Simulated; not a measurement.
**Settings compared: BaS**

Input:

```yaml
crystal:
  lattice:
    - [-0.00373912, 3.42637909, 3.43579265]
    - [3.3533003, 0.07190728, 3.36014726]
    - [3.31439765, 3.31183105, 0.11080892]
  atoms:
    - { symbol: Ba, position: [0.98772, 0.011357, 0.991677] }
    - { symbol: S, position: [0.494213, 0.494701, 0.518323] }
kpoints:
  mp_grid: { grid: [5, 5, 5], shift: [0.0, 0.0, 0.5] }
magnetization:
  spin_polarized: false
scf:
  occupations: { method: fermi_dirac }
hamiltonian:
  pseudopotentials: { kind: paw }
  xc: lda
basis:
  ecutwfc: 420
output:
  forces: true
  stress: true
  eigenvalues: true
```

Run with:

```bash
dft run input.yaml --threads 1 --pin off --max-ram 2560MiB --backend cpu --events-out ev --progress --plain --runs-dir out
```

Origin of the cell: a known structure type with other elements, at an estimated volume, so it need not be a known compound.

The smearing width isn't typed, so it takes its default of 0.1 eV.

Output of this run (shortened):

```
Pseudopotentials: kind: paw
Pseudopotential: Ba, paw, valence charge 10, recommended cutoff 420 eV (normal), Ba.paw
Pseudopotential: S, paw, valence charge 6, recommended cutoff 420 eV (normal), S.paw
Functional definition: SPW92
  exchange = slater_x
  correlation = pw_c
Crystal: 2 atoms, lattice volume = 74.265 Å³
Basis set: ecut = 420 eV, 1447 PW (Γ)
Bands: 12, of which v1, the nominal top of the filled ones, is band 8 counted from 1 (7 counted from 0)
Symmetry: 1 space group operations
Space group: P1 (ITA 1), of the structure as read, at distance tolerance 4.2e-5 Å
k-points: 63 of 125 (time reversal used)
[… 4 lines left out …]
Initial density: superposition of atomic densities (neutral atoms: chi_scale 0, normalization atom), corrected by the library's trained network
Functional: x = slater, c = lda
SCF iter   1: F=—  HF=-6653.157540 eV  Δρ=4.87e-3  dr2=3.15e-2
SCF iter   2: F=—  HF=-6653.149766 eV  Δρ=2.64e-3  dr2=5.29e-3
SCF iter   3: F=—  HF=-6653.148282 eV  Δρ=1.12e-3  dr2=6.78e-4
SCF iter   4: F=—  HF=-6653.148127 eV  Δρ=2.19e-4  dr2=1.79e-5
SCF iter   5: F=—  HF=-6653.148123 eV  Δρ=2.93e-5  dr2=3.09e-7
SCF iter   6: F=-6653.148123 eV  HF=-6653.148123 eV  Δρ=3.79e-6  dr2=1.84e-8
SCF 1 converged in 6 iterations: F = -6653.148123 eV  dr2 = 1.84e-8
SCF converged after 6 iterations
Free energy (F): -6653.148123 eV
Harris-Foulkes:  -6653.148123 eV  (|F-HF|=1.22e-8)
Internal energy: -6653.148121 eV  (E = F + TS)
E sigma→0 (E₀):  -6653.148122 eV
Entropy (-TS):   -0.000002 eV (-0.001 meV/atom)
Fermi energy:    5.587729 eV
--- Per-component energies (eV) ---
  E_band       = -76.055063
  E_kinetic    = 272.828606
  E_local      = -454.509458  (includes V_loc(G=0)·N_el)
  E_nonlocal   = 88.814476
  E_hartree    = 141.720608
  E_xc         = -262.467977
  E_vxc        = -222.709163  (∫ρ·V_xc dr)
  E_paw        = -5626.239751  (= ΣΔE_a)
  E_vpaw       = -43.922184  (= ΣTr[D̂ρ^β])
  E_aug_tail   = -0.000001  (compensation charges beyond the density's cutoff)
  E_ewald      = -813.730337
  E_core_change = 0.435713  (= ΣΔE_core)
  E_smearing   = -0.000002  (= −TS)
  Σ components = -6653.148123   (vs F -6653.148123, Δ=0.00e0)
--- Forces (eV/Å), atoms counted from 1 ---
  atom   1  Ba     0.021853     0.080374    -0.022768
  atom   2  S     -0.021864    -0.080401     0.022756
  max |Σ_I F_I| component: 2.74e-5 eV/Å
--- Stress (GPa, compression-positive) ---
       -6.264636       0.229110      -0.177348
        0.229110      -5.951871      -1.116637
       -0.177348      -1.116637      -6.266024
  P = ⅓ Tr σ = -6.1608 GPa (-61.608 kbar)
```

The same input was run again with these changes:

1. `basis.ecutwfc` 420 → "550 eV"; `scf.initial_density.chi_scale` default → 0.0
2. `basis.xc_grid` default → 3; `accuracy` default → high
3. `kpoints.mp_grid.grid` [5, 5, 5] → [6, 6, 6]
4. `scf.mixing` default → { algorithm: broyden, beta: 1.5, ndim: 1, preconditioner: none }; `scf.max_iter` default → 50

```csv
run,end,SCF iterations,P (GPa),max force component (eV/Å),gap on mesh (eV),moment (μB),ΔE(σ→0) (meV/atom)
base,converged,6,-6.16,0.080,2.47,–,0
1,converged,8,-6.16,0.080,2.47,–,-0.29
2,converged,9,-6.16,0.080,2.47,–,0.00
3,converged,6,-6.16,0.080,2.39,–,0.07
4,input refused,0,–,–,–,–,–
```

Energies are compared only where functional, datasets, charge and starting cell are the same.

The base run took 3.4 s of wall time on 1 CPU thread(s) of a shared host, from the program's own first density.
